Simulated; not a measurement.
Computed with DFT PBE, scalar-relativistic, plane waves, PAW. All cells share a 420 eV cutoff and Γ-centred k meshes spaced at most about 0.3 Å⁻¹ (about 0.25 or finer for metals, 2π included). Spin is collinear in cells that carry moments; the others ran without spin or lost their moments.

All energies are static (0 K, no zero-point motion).

Two relaxed structures of PdRhF3:

1. (no moments)

```cif
data_structure
_symmetry_space_group_name_H-M 'P6/mmm'
_symmetry_Int_Tables_number 191
_cell_length_a 4.4685
_cell_length_b 4.4685
_cell_length_c 8.0100
_cell_angle_alpha 90.000
_cell_angle_beta 90.000
_cell_angle_gamma 120.000
_cell_volume 138.51
loop_
_atom_site_label
_atom_site_type_symbol
_atom_site_symmetry_multiplicity
_atom_site_Wyckoff_symbol
_atom_site_fract_x
_atom_site_fract_y
_atom_site_fract_z
_atom_site_occupancy
Pd1 Pd 2 d 0.33333 0.66667 0.50000 1
Rh1 Rh 2 c 0.33333 0.66667 0.00000 1
F1 F 4 h 0.33333 0.66667 0.24672 1
F2 F 1 b 0.00000 0.00000 0.50000 1
F3 F 1 a 0.00000 0.00000 0.00000 1
```

2. (parallel moments up to 0.5 μB)

```cif
data_structure
_symmetry_space_group_name_H-M 'P4/mmm'
_symmetry_Int_Tables_number 123
_cell_length_a 3.8560
_cell_length_b 3.8560
_cell_length_c 5.2677
_cell_angle_alpha 90.000
_cell_angle_beta 90.000
_cell_angle_gamma 90.000
_cell_volume 78.32
loop_
_atom_site_label
_atom_site_type_symbol
_atom_site_symmetry_multiplicity
_atom_site_Wyckoff_symbol
_atom_site_fract_x
_atom_site_fract_y
_atom_site_fract_z
_atom_site_occupancy
Pd1 Pd 1 b 0.00000 0.00000 0.50000 1
Rh1 Rh 1 a 0.00000 0.00000 0.00000 1
F1 F 1 d 0.50000 0.50000 0.50000 1
F2 F 2 f 0.00000 0.50000 0.00000 1
```

**Question.** Which form is favoured at zero pressure, and by what margin per atom?

**Answer.** Cell 1 is lower, by 113 meV/atom. Cell 1 has space group P6/mmm (No. 191), 13.9 Å³/atom and no gap on its mesh; cell 2 has space group P4/mmm (No. 123), 15.7 Å³/atom and no gap. Counting F atoms around Pd and Rh (those within 1.25 times the shortest such distance or 1.15 times the sum of covalent radii; a plus sign parts nearer from farther groups; the shortest distance is added where it is long for a bond), cell 1 has Pd 2, Rh 2 and cell 2 has Pd 4+8 from 2.7 Å, Rh 4. Their magnetic states differ too. The denser one is the lower, and pressure would at first widen the difference. Both come from invented guesses. The lowest form computed is the arrangement of cell 1 with parallel moments up to 1.1 μB (P6/mmm), 22 meV/atom below it.

The magnetic state reached may not be the lowest. Cells relaxed within their symmetry can be saddle points. Some structure types and database cells were kept out of the candidates from the start, so a known form may be missing.
